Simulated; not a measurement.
Cs2AgInBr6 built on the elpasolite prototype was relaxed with 4 functionals, cell and atoms free, the symmetry of the start kept (meshes: PBE 4×4×4, r2SCAN 4×4×4, PBEsol 4×4×4, LDA 4×4×4). The structure was generated, not taken from experiment, and needn't be the ground state; spin polarisation is off.

The PBE result:
```
Cs Ag In Br
1.0
     0.00000    5.60633    5.60633
     5.60633    0.00000    5.60633
     5.60633    5.60633    0.00000
Cs Ag In Br
2 1 1 6
Direct
  0.25000 0.25000 0.25000
  0.75000 0.75000 0.75000
  0.00000 0.00000 0.00000
  0.50000 0.50000 0.50000
  0.25584 0.74416 0.74416
  0.25584 0.74416 0.25584
  0.74416 0.25584 0.74416
  0.74416 0.25584 0.25584
  0.74416 0.74416 0.25584
  0.25584 0.25584 0.74416
```

Space group Fm-3m (No. 225), cubic; a = 11.213 Å in the conventional setting, 35.24 Å³ an atom. Cs has 12 Br at 3.96 Å; Ag has 6 Br at 2.87 Å; In has 6 Br at 2.74 Å; Br has 1 In at 2.74 Å and 1 Ag at 2.87 Å and 4 Cs at 3.96 Å.

Question: Order the functionals by the relaxed volume, smallest first.
A. r2SCAN
B. PBE
C. LDA
D. PBEsol

Answer: C (30.83 Å³/atom), D (32.50 Å³/atom), A (33.90 Å³/atom), B (35.24 Å³/atom).

Question: How does the cell change with PBEsol?

Answer: a = 10.914 Å; the volume differs by -7.8 % from PBE's. Cs has 12 Br at 3.86 Å; Ag has 6 Br at 2.76 Å; In has 6 Br at 2.69 Å (further sites aren't listed).

Question: What lattice does r2SCAN give?

Answer: a = 11.068 Å; the volume differs by -3.8 % from PBE's. Cs is surrounded by 12 Br at 3.91 Å; Ag is surrounded by 6 Br at 2.83 Å; In is surrounded by 6 Br at 2.70 Å (further sites aren't listed).

Question: Held at the r2SCAN cell, what mean stress does PBE find, and does its sign point to its own minimum?

Answer: Yes. PBE +1.06 GPa, and its relaxed volume is +4.0 % from r2SCAN's. Compression counts positive, so a positive stress asks for a larger cell.

The PAW potentials are those of the set soft_1; totals can't be set beside those of other sets.

Wall-clock times with 10 atoms in the input: PBE band structure, 10 s; PBEsol relaxation, 18 s; LDA relaxation, 19 s; PBE relaxation, 20 s; r2SCAN relaxation, 34 s. They ran on 4 threads of Intel Xeon Platinum 8375C (Ice Lake). Launch command: `dft run input.yaml --threads 4 --pin off --max-ram 7372MiB --backend cpu --events-out ev --progress --plain --runs-dir out`. This isn't a like-for-like benchmark. The hosts were shared with other jobs. The program was a development build.
